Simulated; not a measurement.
## YN under changes of volume

One of the cells (14.878 Å³/atom); the others are scaled copies at fixed shape and fractional positions:

```
Y N
1.0
     3.35489    0.00000    0.00000
    -1.67744    2.90542    0.00000
     0.00000    0.00000    3.05272
Y N
1 1
Direct
  0.66667 0.33333 0.00000
  0.33333 0.66667 0.50000
```

The cell was built by a generator and needn't be a form met in nature.

| Quantity | Value |
| --- | --- |
| Program | unnamed code |
| Functional | PBE |
| Potentials or basis | built-in PAW |
| Cutoff | 420 eV (not typed: the program's choice for these potentials) |
| k mesh | 9 × 9 × 9 |
| Occupations | fermi-dirac, width 0.05 eV |
| Spin | no spin polarisation |

```tsv
volume (Å³/atom)	energy over the lowest point (meV/atom)	pressure (GPa)	gap on the mesh (eV)
13.985	26.30	9.9	0.16
14.283	11.29	6.3	0.19
14.580	?	?	?
14.878	0.00	0.0	0.12
15.176	2.53	-2.7	0.08
15.473	9.84	-5.1	0.05
15.771	21.41	-7.3	0.02
```

Problem. What does the run at 14.580 Å³/atom give?

Solution. Energy over the lowest point 2.74 meV/atom; pressure 3.0 GPa; gap on the mesh 0.16 eV.

Worked out: A Birch-Murnaghan fit of order 3 (a polynomial in V^(-2/3)) to the other rows has its minimum at 14.88 Å³/atom with B0 = V·E''(V) = 141 GPa and B' = 4.1 at fixed shape and positions, which overstates the stiffness. It gives 2.74 meV/atom at 14.580 Å³/atom, against the run's 2.74, and -dE/dV = 3.0 GPa, against 3.0.

Energies are extrapolated to zero smearing.

Caveats: odd divisions of the mesh miss points on the zone boundary, where band edges often lie, so the gap on the mesh can be too wide.

A mesh can miss the band edges. Spin-orbit coupling on Y is left out.

Run times: 7 timed runs behind this (PBE single point; inputs of 2 atoms) took 1.2 to 1.6 s of wall time each (median 1.2 s), on one thread of Intel Xeon at 2.3 GHz. Launch command: `dft run input.yaml --threads 1 --pin off --max-ram 3584MiB --backend cpu --events-out ev --progress --plain --runs-dir out`. The hosts were shared, and the program was a development build.
